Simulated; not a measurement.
# Mg started on a Si site in rutile SiO2, 72 atoms, charge 0

The calculation used DFT, PBEsol, PAW, plane waves.

Command:

```sh
dft run in.yaml --threads 8 --pin off --max-ram 118750MiB --runs-dir r --events-out ev --progress --plain --backend cuda --devices 0, --max-vram 170GiB
```

The input less its lattice and atoms (starting moments on atoms near the defect: 2 μB in all):

```yaml
crystal:
  symmetry: { detect: false }
kpoints:
  mp_grid: { grid: [1, 1, 1], shift: [0.25, 0.25, 0.25] }
hamiltonian:
  xc: pbesol
magnetization:
  spin_polarized: true
scf:
  occupations: { method: fermi_dirac, width: 0.01 }
relax:
  f_tol: 0.03
  max_steps: 80
  escape_saddle: false
  adjacent_minimum: "off"
output:
  forces: true
  eigenvalues: true
  populations: true
```

Start:

```xyz
72
Lattice="8.3887 0.0000 0.0000 0.0000 8.3887 0.0000 0.0000 0.0000 8.0356" Properties=species:S:1:pos:R:3 pbc="T T T"
Si    0.0080    0.0269    8.0300
Si    0.0500    0.0135    2.6821
Si    0.0195    8.3668    5.3196
Si    0.0094    4.2125    0.0045
Si    8.3558    4.1972    2.6623
Si    8.3806    4.2117    5.3647
Si    4.2231    8.3840    8.0125
Si    4.1946    8.3458    2.6839
Si    4.1971    8.3718    5.4079
Si    4.1900    4.2100    8.0195
Si    4.1798    4.1918    5.3431
Si    2.0711    2.1084    1.3297
Si    2.1351    2.1048    4.0068
Si    2.0732    2.0622    6.6936
Si    2.0652    6.2964    1.3211
Si    2.1315    6.2659    4.0193
Si    2.1105    6.3053    6.7077
Si    6.2830    2.0953    1.3407
Si    6.2891    2.0889    4.0237
Si    6.3212    2.0696    6.6896
Si    6.2852    6.3041    1.3237
Si    6.2978    6.3246    4.0553
Si    6.3111    6.2797    6.6804
Mg    4.1709    4.1615    2.6767
O     1.2894    1.2556    8.0207
O     1.3221    1.2587    2.6737
O     1.2983    1.2717    5.3437
O     1.3140    5.4608    8.0297
O     1.2926    5.5121    2.6705
O     1.2816    5.4694    5.3204
O     5.5003    1.2774    0.0265
O     5.4848    1.3029    2.6781
O     5.4370    1.2694    5.3146
O     5.4908    5.4459    8.0323
O     5.4656    5.5005    2.6469
O     5.4758    5.4447    5.3517
O     2.9063    2.9095    8.0154
O     2.9151    2.9037    2.6541
O     2.8729    2.9149    5.3613
O     2.9175    7.1238    0.0309
O     2.9137    7.0897    2.6641
O     2.9120    7.1010    5.3771
O     7.1420    2.8855    8.0317
O     7.1233    2.9183    2.6763
O     7.0841    2.9021    5.3144
O     7.0765    7.0890    8.0159
O     7.1107    7.1151    2.6535
O     7.1180    7.1225    5.3465
O     0.7959    3.3938    1.3535
O     0.8104    3.3641    4.0524
O     0.8265    3.3514    6.6951
O     0.8369    7.5526    1.3420
O     0.8113    7.5843    4.0390
O     0.8096    7.5844    6.6698
O     5.0135    3.3744    1.3322
O     4.9973    3.3943    4.0278
O     5.0149    3.3886    6.7154
O     4.9757    7.5759    1.3205
O     4.9940    7.5580    4.0005
O     5.0107    7.5514    6.7084
O     3.3827    0.8201    1.3425
O     3.3744    0.8253    4.0460
O     3.4041    0.8270    6.6994
O     3.3930    4.9897    1.3390
O     3.3773    5.0253    4.0217
O     3.3871    4.9876    6.7010
O     7.5421    0.8098    1.3425
O     7.5620    0.8178    3.9964
O     7.5891    0.8129    6.6862
O     7.5889    4.9929    1.3467
O     7.5643    4.9990    4.0467
O     7.6280    5.0009    6.7511
```

Steps:

| step | energy less the first (eV) | largest force component (eV/Å) |
| --- | --- | --- |
| start | 0.000 | 3.945 |
| 1 | -1.820 | 2.347 |
| 2 | -3.203 | 0.169 |
| 3 | -3.219 | 0.032 |
| 4 | -3.220 | 0.009 |

End:

```
Si Mg O
1.0
     8.38869    0.00000    0.00000
     0.00000    8.38869    0.00000
     0.00000    0.00000    8.03564
Si Mg O
23 1 48
Direct
  0.00028 0.99957 0.00002
  0.00028 0.99957 0.33305
  0.00034 0.99961 0.66607
  0.00044 0.49977 0.99947
  0.00031 0.49956 0.33305
  0.00021 0.49935 0.66663
  0.50052 0.99970 0.99947
  0.50030 0.99957 0.33304
  0.50009 0.99946 0.66663
  0.50023 0.49952 0.00116
  0.50037 0.49963 0.66492
  0.24857 0.24782 0.16805
  0.24865 0.24794 0.49795
  0.25031 0.24956 0.83310
  0.25297 0.74679 0.16440
  0.25310 0.74689 0.50169
  0.25090 0.74897 0.83305
  0.74751 0.25227 0.16440
  0.74763 0.25237 0.50170
  0.74970 0.25020 0.83305
  0.75195 0.75119 0.16815
  0.75201 0.75130 0.49804
  0.75030 0.74958 0.83300
  0.50027 0.49958 0.33304
  0.15249 0.15175 0.99945
  0.14782 0.14708 0.33312
  0.15251 0.15179 0.66673
  0.14895 0.65465 0.99725
  0.15436 0.65132 0.33302
  0.14904 0.65444 0.66886
  0.65535 0.14827 0.99726
  0.65203 0.15365 0.33299
  0.65516 0.14833 0.66886
  0.65496 0.65419 0.99961
  0.66323 0.66247 0.33327
  0.65495 0.65419 0.66633
  0.34568 0.34493 0.99977
  0.33740 0.33660 0.33283
  0.34568 0.34493 0.66649
  0.34545 0.85083 0.99723
  0.34857 0.84552 0.33309
  0.34525 0.85090 0.66885
  0.85152 0.34477 0.99723
  0.84622 0.34786 0.33308
  0.85162 0.34456 0.66885
  0.84811 0.84734 0.99938
  0.85279 0.85201 0.33297
  0.84812 0.84738 0.66663
  0.09552 0.40156 0.16576
  0.09576 0.40153 0.50031
  0.09848 0.40316 0.83311
  0.09824 0.90170 0.16543
  0.09816 0.90163 0.50066
  0.09697 0.90288 0.83305
  0.60398 0.39653 0.14877
  0.60340 0.39590 0.51732
  0.59723 0.40264 0.83304
  0.59832 0.90410 0.16578
  0.59831 0.90438 0.50033
  0.59675 0.90143 0.83298
  0.40230 0.09476 0.16576
  0.40229 0.09503 0.50032
  0.40389 0.09774 0.83311
  0.39724 0.60332 0.14874
  0.39665 0.60269 0.51736
  0.40336 0.59652 0.83305
  0.90242 0.09751 0.16543
  0.90233 0.09744 0.50066
  0.90359 0.09625 0.83305
  0.90484 0.59757 0.16578
  0.90508 0.59755 0.50033
  0.90216 0.59601 0.83298
```

The calculation finished and met its thresholds.

Time: 5.7 s of wall time on one NVIDIA GB200 with 8 processor threads, on a host shared with other runs; peak host memory 1.9 GiB.

Question: How much energy did the relaxation gain, and which atom moved most?

Answer: 3.22 eV in 4 steps, from a start with small random displacements; atom 64 (O) moved 0.17 Å, the median atom 0.04 Å (drift of the whole cell removed).

The moment started at 2 μB and ended at 0.0 μB; no other spin state is shown. The program warned that the state may not be the lowest. The one k point has no symmetry partners, which can distort the end along one axis.
